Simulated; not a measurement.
Charge transition levels of Zn started on an Al site next to a N vacancy in wurtzite AlN

Supercell of 95 atoms (a = 9.341 Å, b = 10.787 Å, c = 9.967 Å, α = 90.00°, β = 90.00°, γ = 90.00°), the single k point (¼, ¼, ¼) without its symmetry partners, the program with PAW and plane waves, without spin–orbit coupling. Each charge state was relaxed with PBEsol; other functionals are single points on PBEsol atoms; where several starts ran, each row takes the lowest. The valence top and gap of the host come from its small cell on a dense mesh, with the band extrema sought between the mesh points, lined up by the mean potential. Energies hold the monopole and alignment terms (assumed dielectric constant 8.5) and put the Fermi level at the host's valence top.

PBEsol (host gap 4.09 eV):

| charge | energy less that of q = +2 (eV) | moment (μB) | nearest atoms to the placed atom or the middle of the vacant sites (Å) |
| --- | --- | --- | --- |
| +2 | 0.000 | 0 (no spin) | N 1.92, N 1.93, N 1.95, Al 2.86 |
| +1 | 0.779 | 1.0 | N 1.95, N 1.96, N 1.97, Al 2.99 |
| 0 | 1.493 | 0 (no spin) | N 2.01, N 2.01, N 2.02, Al 3.02 |
| −1 | 5.438 | 1.0 | N 2.03, N 2.04, N 2.09, Al 2.82 |

Task: Where do the PBEsol transition levels lie? A level (q/q′) is [E(q′) − E(q)]/(q − q′).

Result: Among the charges computed, from the valence top: (+2/0) at 0.75 eV; (0/−1) at 3.94 eV. The state +1 is never the lowest among those computed.

Task: With a host gap of 5.54 eV, estimate where HSE06 puts the levels of the charges +2, +1, 0, −1.

Result: Among the charges computed, from the valence top: (+2/+1) at 1.56 eV; (+1/0) at 1.56 eV; (0/−1) at 4.88 eV.

HSE06 (host gap 5.54 eV):

```csv
charge,energy less that of q = +2 (eV),moment (μB),nearest atoms to the placed atom or the middle of the vacant sites (Å)
+2,0.000,0 (no spin),"N 1.92, N 1.93, N 1.95, Al 2.86"
+1,1.555,1.0,"N 1.95, N 1.96, N 1.97, Al 2.99"
0,3.115,0 (no spin),"N 2.01, N 2.01, N 2.02, Al 3.02"
−1,7.997,1.0,"N 2.03, N 2.04, N 2.09, Al 2.82"
```

Task: By HSE06 the formation energies against the elements at the valence top are 3.37 eV (q = +2), 4.93 eV (q = +1), 6.49 eV (q = 0), 11.37 eV (q = −1). Which of these states is stable with the Fermi level 1.39 eV above the valence top?

Result: E(q) + q·E_F gives 6.15 eV (q = +2), 6.32 eV (q = +1), 6.49 eV (q = 0), 9.98 eV (q = −1), so q = +2 (charges beyond the list could lie lower).

A level within a few tenths of an eV of an edge may be shallow, or near the edge only because that functional's gap is too small. A cell of this size at one k point can't place a shallow carrier.

Each state relaxed from few starts and may have missed a lower structure; the structure can change with the charge, also beyond the atoms listed.

The alignment term reaches 0.44 eV here, and the levels are uncertain by a good part of that.

Two levels within 0.05 eV of each other coincide within the errors.

The Zn-vacancy pair acts as a deep double donor low in the gap, not as the shallow acceptor that substitutional Zn would ideally be. Electron counting explains this: the vacancy's cation dangling bonds supply the electron that Zn lacks and still keep two, probably paired in a cation-derived orbital in the neutral state. Near the valence top the pair gives up both, so it would compensate holes rather than supply them.

The Zn–N distances grow with each added electron, which suggests that Zn moves towards the vacancy as its orbital fills. This relaxation probably offsets the repulsion between the two electrons, leaving +1 with almost no stability range. HSE06 puts both donor steps at 1.56 eV, so a genuine negative-U ordering isn't established. HSE06 also places the acceptor level high in the gap but clear of the conduction band, whereas the PBEsol level is too close to that edge to confirm a deep electron trap. Whether Zn and the vacancy bind at all remains open without the energies of the separated defects.

Cost: 15 of the runs behind this needed 0.7 s to 12 min of wall time each (median 25 s), on 7 to 8 threads of Arm Neoverse V2 (where recorded), plus one NVIDIA GB300 GPU for 7 of the runs. For example: PBEsol single point (3 runs), 0.7 to 31 s each on 7 to 8 threads, plus one NVIDIA GB300 GPU for one of the runs; HSE06 single point (8 runs), 7 s to 12 min each on 7 to 8 threads, plus one NVIDIA GB300 GPU for 4 of the runs; PBEsol relaxation (2 runs, 95 atoms), 11 s to 3.9 min each on 7 to 8 threads, plus one NVIDIA GB300 GPU for one of the runs. The times give a sense of scale, and aren't a controlled comparison. Some machines were shared, and the program was a development build.
